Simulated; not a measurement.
An input:

```yaml
crystal:
  lattice:
    - [3.3894257859, 0.0, 0.0]
    - [-1.694712893, 2.9353288349, 0.0]
    - [0.0, 0.0, 11.1982796746]
  atoms:
    - { symbol: Sn, position: [0.0, 1.0, 0.0] }
    - { symbol: Sn, position: [0.0, 1.0, 0.5] }
    - { symbol: Sn, position: [0.3333333333, 0.6666666667, 0.25] }
    - { symbol: Sn, position: [0.6666666667, 0.3333333333, 0.75] }
hamiltonian:
  xc: pbe
  pseudopotentials:
    kind: paw
    paw:
      Sn: "pseudopotentials/Sn.paw"
basis:
  ecutwfc: 420
  fft_grid_basis: typed
kpoints:
  mp_grid: { grid: [12, 12, 4], shift: [0, 0, 0] }
magnetization:
  spin_polarized: false
scf:
  occupations: { method: fermi_dirac, width: 0.1 }
  lower_state_search: "off"
output:
  stress: true
```

Terminal output

```
Engine: dft, x86_64-unknown-linux-gnu
Pseudopotentials: kind: paw
Pseudopotential: Sn, paw, valence charge 14, recommended cutoff 420 eV (normal) 
Functional definition: PBE
  parameter kappa = 0.804
  parameter beta = 0.06672455060314922
  exchange = pbe_x(kappa = kappa, mu = beta*pi^2/3)
  correlation = pbe_c(beta = beta)
Crystal: 4 atoms, lattice volume = 111.413 Å³
Basis set: ecut = 420 eV, 2173 PW (Γ)
Bands: 32, of which v1, the nominal top of the filled ones, is band 28 counted from 1 (27 counted from 0)
Symmetry: 24 space group operations
Space group: P63/mmc (ITA 194), of the structure as read, at distance tolerance 4.8e-5 Å
k-points: 57 of 576
Non-local potential: Sn, projectors of the file, l = 0: 2, l = 1: 2, l = 2: 2, l = 3: 2
PAW form: soft (Blöchl's): semilocal exchange-correlation on the pseudo side does not see the compensation charge
PAW one-centre angular grid: Sn, 590 points (default); XC on 64 Gauss nodes
Initial density: superposition of atomic densities (neutral atoms: chi_scale 0, normalization atom), corrected by the library's trained network
Initial wavefunctions: pseudopotential atomic-orbital guess
Functional: x = pbe(κ = 0.804, μ = 0.2195149727645171), c = pbe(β = 0.06672455060314922)
SCF iter   1: F=—  HF=-24096.621333 eV  |F-HF|=—  |Δ(HF+E_count)|=         —  Δρ=8.54e-4  dr2=1.08e-3  ethr=1.77e-3  ⟨swp⟩=7.4  Hψ=16517  notcnv=0  defer=2
automatic band count: the SCF goes on with 36 bands, as 32 were too few: the levels above may hold too much charge
SCF iter   2: F=—  HF=-24096.618861 eV  |F-HF|=—  |Δ(HF+E_count)|=   2.47e-3  Δρ=6.32e-4  dr2=4.64e-4  ethr=1.93e-6  ⟨swp⟩=2.2  Hψ=4088  notcnv=0  defer=1
SCF iter   3: F=—  HF=-24096.618882 eV  |F-HF|=—  |Δ(HF+E_count)|=   2.06e-5  Δρ=3.50e-4  dr2=1.88e-4  ethr=8.29e-7  ⟨swp⟩=1.0  Hψ=1994  notcnv=0  defer=1
SCF iter   4: F=—  HF=-24096.618898 eV  |F-HF|=—  |Δ(HF+E_count)|=   1.62e-5  Δρ=1.38e-4  dr2=3.38e-5  ethr=3.36e-7  ⟨swp⟩=2.6  Hψ=3462  notcnv=0  defer=1
SCF iter   5: F=—  HF=-24096.618901 eV  |F-HF|=—  |Δ(HF+E_count)|=   3.32e-6  Δρ=6.42e-5  dr2=4.99e-6  ethr=6.04e-8  ⟨swp⟩=2.0  Hψ=2190  notcnv=0  defer=1
SCF iter   6: F=-24096.618899 eV  HF=-24096.618899 eV  |F-HF|=5.16e-9  |Δ(HF+E_count)|=   1.97e-6  Δρ=4.55e-6  dr2=2.73e-8  ethr=1.79e-10  ⟨swp⟩=3.9  Hψ=8710  notcnv=0
SCF 1 converged in 6 iterations: F = -24096.618899 eV  dr2 = 2.73e-8
SCF converged after 6 iterations
Free energy (F): -24096.618899 eV
Harris-Foulkes:  -24096.618899 eV  (|F-HF|=5.16e-9)
Internal energy: -24096.534192 eV  (E = F + TS)
E sigma→0 (E₀):  -24096.576546 eV
Entropy (-TS):   -0.084707 eV (-21.177 meV/atom)
Fermi energy:    10.524293 eV
--- Per-component energies (eV) ---
  E_band       = -341.681890
  E_kinetic    = 742.668216
  E_local      = -3361.973025  (includes V_loc(G=0)·N_el)
  E_nonlocal   = -131.084847
  E_hartree    = 2101.488249
  E_xc         = -1531.459013
  E_vxc        = -384.953547  (∫ρ·V_xc dr)
  E_paw        = -16537.971354  (= ΣΔE_a)
  E_vpaw       = -1409.310953  (= ΣTr[D̂ρ^β])
  E_aug_tail   = -0.000002  (compensation charges beyond the density's cutoff)
  E_ewald      = -5378.202417
  E_smearing   = -0.084707  (= −TS)
  E_closure    = -0.000000  (closes the sum)
  Σ components = -24096.618899   (vs F -24096.618899, Δ=0.00e0)
--- Stress (GPa, compression-positive) ---
        0.264018       0.000000       0.000000
        0.000000       0.264018      -0.000000
        0.000000      -0.000000       0.080132
  P = ⅓ Tr σ = 0.2027 GPa (2.027 kbar)
```

Launched by

```sh
dft run input.yaml --threads 1 --pin off --max-ram 3584MiB --backend cpu --events-out ev --progress --plain --runs-dir out
```

On 1 thread of Intel(R) Xeon(R) Platinum 8259CL CPU @ 2.50GHz (Skylake/Cascade Lake) (shared host) this took about 17 s of wall time and 17 s of CPU time.
